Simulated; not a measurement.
Relaxed sheet of Zr$_{2}$CF$_{2}$ (a trial structure of the M2XT2 hcp type):

```yaml
crystal:
  lattice:
    - [3.20771, 0.00000, 0.00000]
    - [-1.60386, 2.77796, 0.00000]
    - [0.00000, 0.00000, 34.00000]
  periodic: [true, true, false]
  atoms:
    - { symbol: Zr, position: [0.33333, 0.66667, 0.53816] }
    - { symbol: Zr, position: [0.66667, 0.33333, 0.46184] }
    - { symbol: C, position: [0.00000, 0.00000, 0.50000] }
    - { symbol: F, position: [0.00000, 0.00000, 0.57932] }
    - { symbol: F, position: [0.00000, 0.00000, 0.42068] }
```

Level of theory: DFT PBE+D3(BJ), scalar-relativistic, plane waves, PAW. Settings: cutoff 420 eV, Γ-centred mesh 12×12×1 on the computed 5-atom cell, Gaussian smearing of 0.10 eV; no spin polarisation. The sheet is isolated along c (Coulomb cut-off).

Atoms relax at each strain; stress is positive in compression. Unstrained: gap none (metal or semimetal), thickness 5.393 Å.

Under biaxial strain:

| strain (%) | ΔE (meV/cell) | σxx (N/m) | σyy (N/m) | gap | thickness (Å) |
| --- | --- | --- | --- | --- | --- |
| -4 | 245.8 | 12.13 | 12.13 | none (metal or semimetal) | 5.530 |
| -2 | ? | ? | ? | ? | ? |
| +2 | 57.8 | -5.05 | -5.05 | none (metal or semimetal) | 5.340 |
| +4 | 221.8 | -9.08 | -9.08 | none (metal or semimetal) | 5.282 |
| +7 | 641.5 | -14.55 | -14.55 | none (metal or semimetal) | 5.229 |

(1) Fill in the missing row.

Results:

(1) ΔE (meV/cell): 56.5, σxx (N/m): 5.47, σyy (N/m): 5.47, gap: none (metal or semimetal), thickness (Å): 5.463.

Wall times with 5 atoms in the input, where recorded: PBE+D3(BJ) cell relaxation, 55 s; PBE+D3(BJ) relaxation (5 runs), 59 to 66 s each. They ran on one thread (processor not recorded). Each time covers all that its run computed. The program was a development build.
